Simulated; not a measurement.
# MgSnO3: the band gap up the ladder of functionals

The task here is to estimate one member of a computed series from the others.

Program: an electronic-structure code. PAW datasets, plane waves. (Calculated; spin-unpolarised; the phase may be known or hypothetical.)

### The cell

The cell was relaxed beforehand with r2SCAN.

It is trigonal, R-3 (No. 148); conventional cell a = 5.265 Å, c = 14.105 Å, 11.29 Å³ an atom. Near Mg stand 6 O at 2.06–2.19 Å; near Sn stand 6 O at 2.03–2.13 Å; near O stand 2 Sn at 2.03–2.13 Å and 2 Mg at 2.06–2.19 Å.

Structure file:

Space group R-3:H (No. 148). a = 5.265 Å, b = 5.265 Å, c = 14.105 Å, α = 90.00°, β = 90.00°, γ = 120.00°
| atom | site | symmetry | x | y | z |
| --- | --- | --- | --- | --- | --- |
| Mg | 6c | 3. | 0.3333 | 0.6667 | 0.0232 |
| Sn | 6c | 3. | 0.0000 | 0.0000 | 0.1477 |
| O | 18f | 1 | 0.7023 | 0.0054 | 0.2487 |

Set-up of the first run:

Input file input.yaml:

```yaml
crystal:
  lattice:
    - [2.6322823493, 1.5197489229, 4.7016223576]
    - [-2.6322823493, 1.5197489229, 4.7016223576]
    - [0.0, -3.0394978459, 4.7016223575]
  atoms:
    - { symbol: Mg, position: [0.6434985894, 0.6434985894, 0.6434985894] }
    - { symbol: Mg, position: [0.3565014106, 0.3565014106, 0.3565014106] }
    - { symbol: Sn, position: [0.8523415261, 0.8523415261, 0.8523415261] }
    - { symbol: Sn, position: [0.1476584739, 0.1476584739, 0.1476584739] }
    - { symbol: O, position: [0.7566941002, 0.4482197333, 0.0489785945] }
    - { symbol: O, position: [0.0489785945, 0.7566941002, 0.4482197333] }
    - { symbol: O, position: [0.5517802667, 0.9510214055, 0.2433058998] }
    - { symbol: O, position: [0.4482197333, 0.0489785945, 0.7566941002] }
    - { symbol: O, position: [0.2433058998, 0.5517802667, 0.9510214055] }
    - { symbol: O, position: [0.9510214055, 0.2433058998, 0.5517802667] }
kpoints:
  mp_grid: { grid: [6, 6, 6] }
  band_path:
    path:
      - [[0.0, 0.0, 0.0], [-0.5, -0.5, -0.5], [-0.5, -0.2363224120034, -0.7636775879966]]
      - [[-0.2363224120034, 0.2363224120034, -0.5], [-8.775106744024e-17, -8.775106744024e-17, -0.5], [0.0, 0.0, 0.0], [-1.524069662767e-16, 0.3681612060017, -0.3681612060017]]
      - [[-0.3681612060017, 1.749289360014e-17, -0.6318387939983], [-0.5, 1.81996354351e-16, -0.5], [0.0, 0.0, 0.0]]
    npoints: 10
hamiltonian:
  xc: pbe
scf:
  occupations: { method: fermi_dirac, width: 0.02 }
  n_extra_bands: 6
output:
  forces: true
  stress: true
  eigenvalues: true
  write_density: true
  write_potential: true
  elf: true
  volumetric_format: npy
```

Launch:

```sh
> dft run input.yaml --threads 2 --pin off --max-ram 20275MiB --backend cpu --events-out ev --progress --plain --runs-dir out
```

Steps of the session up to this table: PBE band path; Single point with r2SCAN; Single point with HSE06; Single point with PBE+SOC; PBE0.

One of the session's tables, all rows but one given; the rest of the session is left out.

```
  level  gap (eV)
    PBE      2.91
 r2SCAN         ?
  HSE06      4.51
PBE+SOC      2.91
   PBE0      5.23
```

Q: Estimate the row for r2SCAN from the others.

As computed: gap (eV): 3.53. In the column «gap (eV)» it lies between PBE+SOC (2.91) and HSE06 (4.51).

Meshes: PBE 6×6×6, r2SCAN 6×6×6, HSE06 4×4×4, PBE+SOC 6×6×6, PBE0 4×4×4

PBE reaches 64 % of the HSE06 value, and r2SCAN 78 %. PBE0 lies 0.72 eV above HSE06, which differs from it by screening the long-range exchange.

Caveats from the session: Warnings in the runs' records: stress exchange threshold loose, stress scf threshold loose.

Time and hardware: 5 timed runs behind this (inputs of 10 atoms) took 8 to 83 s of wall time each (median 24 s), on 2 threads of AMD EPYC 7R13 (Zen 3), plus one NVIDIA H100 GPU for 3 of the runs. For example: PBE band structure, 8 s on 2 threads; r2SCAN single point, 11 s on 2 threads; HSE06 single point, 74 s on one NVIDIA H100 GPU, with 2 threads; PBE0 single point, 83 s on one NVIDIA H100 GPU, with 2 threads. Each time covers all that its run computed. The hosts were shared, so the times are rough. The program was a development build.
